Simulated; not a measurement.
**6 guesses for SrZrO₂ and where they end**

The calculation used DFT PBE, scalar-relativistic, plane waves, PAW. All cells share a 420 eV cutoff and Γ-centred k meshes spaced at most about 0.3 Å⁻¹ (about 0.25 or finer for metals, 2π included). No spin polarisation in the final relaxations.

Each guess was relaxed in cell and atoms at zero pressure, within the symmetry of its start. Temperature and zero-point effects are left out. Coordination counts O atoms around Sr and Zr (those within 1.25 times the shortest such distance or 1.15 times the sum of covalent radii, 1.27 where that leaves under three; the shortest distance is added where it exceeds 1.18 times the sum of covalent radii).

```tsv
guess	made from	start group	V start (Å³/atom)	end group	V end (Å³/atom)	coordination at the end	gap on mesh (eV)	E over the lowest end (meV/atom)
1	random cell	P6/mmm	17.8	P6/mmm	40.5	Sr 2, Zr 2	0	1305
2	CeGdN2 type	P4/mmm	13.2	?	?	?	?	?
3	random cell	Amm2	32.5	Cmmm	20.5	Sr 2, Zr 4	0	358
4	random cell	Pmmm	17.6	P4/mmm	15.4	Sr 2, Zr 8	0	757
5	SrFeO2 type	P4/mmm	14.9	P4/mmm	16.3	Sr 8, Zr 4	0	0
6	random cell	P6mm	18.6	P6mm	20.2	Sr 6 from 3.2 Å, Zr 6	0	1293
```

Guess 2 as it starts:

```yaml
crystal:
  lattice:
    - [3.35224, 0.00000, 0.00000]
    - [0.00000, 3.35224, 0.00000]
    - [0.00000, 0.00000, 4.71521]
  atoms:
    - { symbol: Sr, position: [0.50000, 0.50000, 0.50000] }
    - { symbol: Zr, position: [0.00000, 0.00000, 0.00000] }
    - { symbol: O, position: [0.00000, 0.00000, 0.50000] }
    - { symbol: O, position: [0.50000, 0.50000, 0.00000] }
```

Task: Predict the end of this guess and its energy over the lowest end.

Result: It ends in Sr and Zr ordered on rock salt sites, space group P4/mmm (No. 123), with a = 3.429 Å, c = 4.859 Å, 14.3 Å³/atom and no gap. It lies 0.41 eV/atom over the lowest end, above guess 3 and below guess 4. Counting O atoms around Sr and Zr, this end has Sr 6, Zr 6 and the lowest (guess 5) has Sr 8, Zr 4.

```cif
data_structure
_symmetry_space_group_name_H-M 'P 1'
_symmetry_Int_Tables_number 1
_cell_length_a 3.4290
_cell_length_b 3.4290
_cell_length_c 4.8594
_cell_angle_alpha 90.000
_cell_angle_beta 90.000
_cell_angle_gamma 90.000
_cell_volume 57.14
loop_
_atom_site_label
_atom_site_type_symbol
_atom_site_fract_x
_atom_site_fract_y
_atom_site_fract_z
_atom_site_occupancy
Sr1 Sr 0.50000 0.50000 0.50000 1
Zr1 Zr 0.00000 0.00000 0.00000 1
O1 O 0.00000 0.00000 0.50000 1
O2 O 0.50000 0.50000 0.00000 1
```

The zero of energy is the elements' standard structures at the same level (O₂ as a molecule); no fitted shifts are applied.

Task: Is the lowest end bound against the elements?

Result: Yes: its formation energy is −2.66 eV/atom. Whether it is stable depends on the other phases of the system, which aren't compared here.

The k mesh leaves some 4 meV/atom of noise in the energy of each metallic cell. The zero gap of P4/mmm at 16.3 Å³/atom may come from the functional, which often closes small gaps, or the cell may be a true semimetal. A magnetic state wasn't ruled out in cells without spin, among them P4/mmm at 15.4 Å³/atom, P6/mmm. Cells relaxed within their symmetry can be saddle points. A lower structure may well exist outside this small set. Some types were kept out of the candidates beforehand, so the set may lack a known form.

Cost: 6 of the runs behind this (PBE cell relaxation; inputs of 4 to 8 atoms) took 66 s to 2.4 min of wall time each (median 1.8 min), on one thread of Arm Neoverse V1. Launch command: `dft run input.yaml --threads 1 --pin off --max-ram 2560MiB --backend cpu --events-out ev --progress --plain --runs-dir out`. The hosts were shared, so the times are rough. The program was a development build.
